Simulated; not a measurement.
Computed with DFT PBE, scalar-relativistic, plane waves, PAW. Several structures of Cs2S3 from a search were relaxed, and the powder pattern of one of them was computed from 10° to 70° in 2θ (λ = 1.5406 Å).

Cu Kα1 powder pattern (kinematic, no thermal factors).
2θ (°) (relative intensity): 13.86 (30), 13.94 (20), 17.78 (62), 19.70 (100), 21.36 (48), 25.59 (12), 27.92 (32), 28.08 (40), 31.34 (33), 31.44 (8), 32.23 (68), 33.44 (26), 33.53 (14), 35.55 (25), 36.01 (11), 36.47 (17), 40.02 (24), 42.24 (10), 42.44 (2), 44.29 (13), 44.70 (12), 44.88 (13), 45.09 (12), 45.90 (6), 46.27 (10), 46.82 (1), 47.35 (2), 48.21 (2), 49.09 (9), 49.60 (21), 51.50 (11), 51.66 (2), 51.78 (8), 52.38 (16), 55.24 (5), 55.34 (5), 55.49 (1), 55.96 (3), 56.02 (6), 56.84 (3), 57.70 (1), 58.03 (1), 58.06 (5), 58.83 (4), 59.68 (12), 59.90 (5), 60.00 (1), 61.23 (4), 61.62 (4), 61.76 (5), 61.83 (2), 62.40 (2), 62.59 (3), 62.59 (5), 63.10 (7), 63.82 (8), 64.58 (4), 65.20 (4), 65.38 (2), 65.63 (9), 65.63 (5), 67.43 (7), 68.39 (4), 68.74 (3), 69.36 (3), 69.78 (3)

**Question.** Which structure gives it?
A.

Space group Im-3m (No. 229). a = 9.468 Å, b = 9.468 Å, c = 9.468 Å, α = 90.00°, β = 90.00°, γ = 90.00°
```tsv
atom	site	symmetry	x	y	z
Cs	8c	.-3m	0.2500	0.2500	0.7500
S	12e	4m.m	0.0000	0.0000	0.6081
```

B.

Space group Amm2 (No. 38). a = 6.350 Å, b = 9.969 Å, c = 8.314 Å, α = 90.00°, β = 90.00°, γ = 90.00°
```csv
atom,site,symmetry,x,y,z
Cs,2b,mm2,0.5000,0.0000,0.1173
Cs,2a,mm2,0.0000,0.0000,0.7050
S,4e,m..,0.5000,0.1672,0.7377
S,2b,mm2,0.5000,0.0000,0.5864
```

C.

Space group Cmc2_1 (No. 36). a = 7.826 Å, b = 11.231 Å, c = 8.388 Å, α = 90.00°, β = 90.00°, γ = 90.00°
```tsv
atom	site	symmetry	x	y	z
Cs	4a	m..	0.5000	0.0795	0.6521
Cs	4a	m..	0.5000	0.6062	0.3836
S	8b	1	0.2181	0.8419	0.4970
S	4a	m..	0.5000	0.6981	0.8610
```

**Answer.** B. Its strongest line, at 2θ = 19.70°, has d = λ/(2 sin θ) = 4.502 Å and is the (1 1 1) reflection of the conventional Amm2 cell with a = 6.350 Å, b = 9.969 Å, c = 8.314 Å. The others have their strongest lines at 25.3° (Cmc2_1); 26.6° (Im-3m). In energy it lies 93 meV/atom above the lowest of those shown.

These are computed cells and needn't be stable.

Run times: 3 of the runs behind this (PBE cell relaxation; inputs of 5 to 10 atoms) needed 19 s to 17 min of wall time each, on one thread of Intel Xeon Platinum 8488C (Sapphire Rapids). Launch command: `dft run input.yaml --threads 1 --pin off --max-ram 2560MiB --backend cpu --events-out ev --progress --plain --runs-dir out`. The hosts were shared with other jobs. The program was a development build.
